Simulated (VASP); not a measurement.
Wanted: the native input for a VASP 6.6.1 run.

```yaml
Task: relaxation of the atoms
Functional: PBE
Potentials_or_basis: VASP PAW PBE potentials, release 64 (O, C)
Cutoff: 520 eV
k_mesh: 1 × 1 × 1
Occupations: gaussian, width 0.01 eV
Spin: no spin polarisation
Dipole_correction: no
Further_INCAR_settings: ALGO = Fast; EDIFF = 1e-06; IBRION = 2; EDIFFG = -0.003; NSW = 100
```

The structure of O2C lies in POSCAR:

```
CO2
1.0
   12.0000000000      0.0000000000      0.0000000000
    0.0000000000     12.5000000000      0.0000000000
    0.0000000000      0.0000000000     13.0000000000
O C
2 1
Direct
    0.4025000000      0.5000000000      0.5000000000
    0.5975000000      0.5000000000      0.5000000000
    0.5000000000      0.5000000000      0.5000000000
```

The input as run:

INCAR

```
SYSTEM = CO2
ALGO = Fast
EDIFF = 1E-6
EDIFFG = -0.003
ENCUT = 520
GGA = PE
IBRION = 2
ISIF = 2
ISMEAR = 0
LASPH = .TRUE.
LCHARG = .FALSE.
LREAL = .FALSE.
LWAVE = .FALSE.
NELM = 100
NSW = 100
PREC = Accurate
SIGMA = 0.01
```

KPOINTS

```
k-points
0
G
  1 1 1
  0 0 0
```

Potentials or basis: VASP PAW PBE potentials, release 64 (O, C).

Run with:

```bash
$ cat potpaw_PBE.64/O/POTCAR potpaw_PBE.64/C/POTCAR > POTCAR
$ mpirun -np 1 vasp_gam > vasp.out
```

Results of the run:

| Item | Value |
| --- | --- |
| Energy gained by relaxing | 1.5 meV/atom |
| Ionic steps | 3 |
| Gap between the frontier levels | 8.03 eV |

Caveat: the standard files for N, O and F lose accuracy on very short bonds.

Wall time 2.8 min on 1 thread of Intel(R) Xeon(R) 6975P-C (Granite Rapids), with other jobs on the host, peak memory 1.5 GiB.
